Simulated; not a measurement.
Zn2SeS, ordered on the wurtzite lattice (P3m1) with 4 atoms a cell (r2SCAN geometry), in the program:

```cif
data_structure
_symmetry_space_group_name_H-M 'P3m1'
_symmetry_Int_Tables_number 156
_cell_length_a 3.9030
_cell_length_b 3.9030
_cell_length_c 6.4109
_cell_angle_alpha 90.000
_cell_angle_beta 90.000
_cell_angle_gamma 120.000
_cell_volume 84.58
loop_
_atom_site_label
_atom_site_type_symbol
_atom_site_symmetry_multiplicity
_atom_site_Wyckoff_symbol
_atom_site_fract_x
_atom_site_fract_y
_atom_site_fract_z
_atom_site_occupancy
S1 S 1 c 0.66667 0.33333 0.00093 1
Se1 Se 1 b 0.33333 0.66667 0.49783 1
Zn1 Zn 1 c 0.66667 0.33333 0.63684 1
Zn2 Zn 1 b 0.33333 0.66667 0.11440 1
```

G0W0@PBE with 318 empty bands, a screening cutoff of 140 eV and a 6×6×2 mesh (PAW, contour deformation) gives 2.657 eV over the mesh points, from a PBE gap of 1.527 eV; it sums over 341 bands with 313 plane waves in the screening and a wave cutoff of 420 eV. The G0W0 figures hold for the stated bands, cutoff and mesh and aren't extrapolated. The cell comes from a prototype generator: it can be a known phase or a hypothetical one. Spin polarisation is off.

Task: Estimate the gap with starting point HSE06.

Result: 3.201 eV (+0.544 eV), from a Kohn-Sham gap of 2.663 eV.

Task: Estimate the gap with empty bands 137, screening cutoff 80 eV.

Result: 2.700 eV (+0.043 eV), from a Kohn-Sham gap of 1.527 eV.

The runs are scalar-relativistic, without spin-orbit coupling.

With a shallow d shell on the cation, G0W0 converges slowly in bands and cutoff, so these values are in doubt.

Timing: 3 timed runs behind this (inputs of 4 atoms) took 3 to 17 min of wall time each, on 2 threads of Intel Xeon at 2.5 GHz (Skylake/Cascade Lake). Launch command: `dft run input.yaml --threads 2 --pin off --max-ram 3686MiB --backend cpu --events-out ev --progress --plain --runs-dir out`. The hosts were shared, and the program was a development build.
